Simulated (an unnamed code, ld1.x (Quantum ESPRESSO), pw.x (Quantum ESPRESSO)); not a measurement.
Br: does the PAW potential hold in the solid?

| Property | Result |
| --- | --- |
| Element | Br |
| Generator | ld1.x (Quantum ESPRESSO) 7.5 |
| Type | PAW |
| Functional | PBE |
| Relativity | scalar-relativistic |
| Frozen core | [Ar] 3d10 |
| Valence charge | 7 |
| Reference configuration | 4s2 4p5 |
| Partial waves | 4s (bound): rcut 1.05, rcutus 1.35 bohr; 4s channel at -0.55 Ry: rcut 1.05, rcutus 1.35 bohr; 4p (bound): rcut 1.25, rcutus 1.35 bohr; 4p channel at 0.3 Ry: rcut 1.25, rcutus 1.35 bohr |
| Local potential | all-electron potential smoothed inside 1.05 bohr (lloc = -2) |
| Core correction | a·sin(br)/r model core inside 1.30 bohr |
| Augmentation charge | PSQ, inside the norm-conserving radii |

Crystal test: bcc Br in pw.x 7.5, no spin, 12³ k-points, Fermi–Dirac smearing 0.01 Ry, cutoffs 70/560 Ry. The reference is all-electron LAPW (unnamed code) with the same functional, mesh and smearing; V0 and B0 come from Birch–Murnaghan fits to the pressures at five volumes. Errors are pseudo minus all-electron; Δ is the rms difference of the E(V) curves that follow from these fits, minima aligned, over ±6 % about the mean V0. Mesh and smearing are coarse, so the numbers serve the comparison and aren't converged zero-temperature values; the lattice is a test structure that the element need not adopt.

All-electron: a0 = 3.787 Å (V0 = 27.15 Å³/atom), B0 = 25.7 GPa.

How far does the potential miss the all-electron equation of state?

mean pressure error (GPa): -3.85. The pressure does not cross zero within the volumes sampled, so no fit is given. This is a poor potential for the solid. Atomic configuration tests: test run stopped at test 2 of 7 (negative rho). The logarithmic derivative shows an extra or strongly shifted pseudo pole above the reference energy (p near 0.81 Ry).

| V (Å³/atom) | P all-electron (GPa) | P pseudo (GPa) |
| --- | --- | --- |
| 25.944 | 1.33 | -3.41 |
| 26.626 | 0.53 | -3.71 |
| 27.309 | -0.15 | -3.94 |
| 27.992 | -0.72 | -4.12 |
| 28.674 | -1.20 | -4.25 |

At the middle volume, how do free energy and pressure move when the wave cutoff is lowered (ecutrho held at 560 Ry)?

```tsv
cutoff (Ry)	shift of F (meV/atom)	shift of P (GPa)
32	+47.6	-0.64
42	+15.8	-0.14
56	+3.9	-0.08
```

The run at the middle volume (72 k-points, 7 iterations) took about 25 s on one core of a shared host (Neoverse-V1, 32 threads, 247 GiB, load 10).
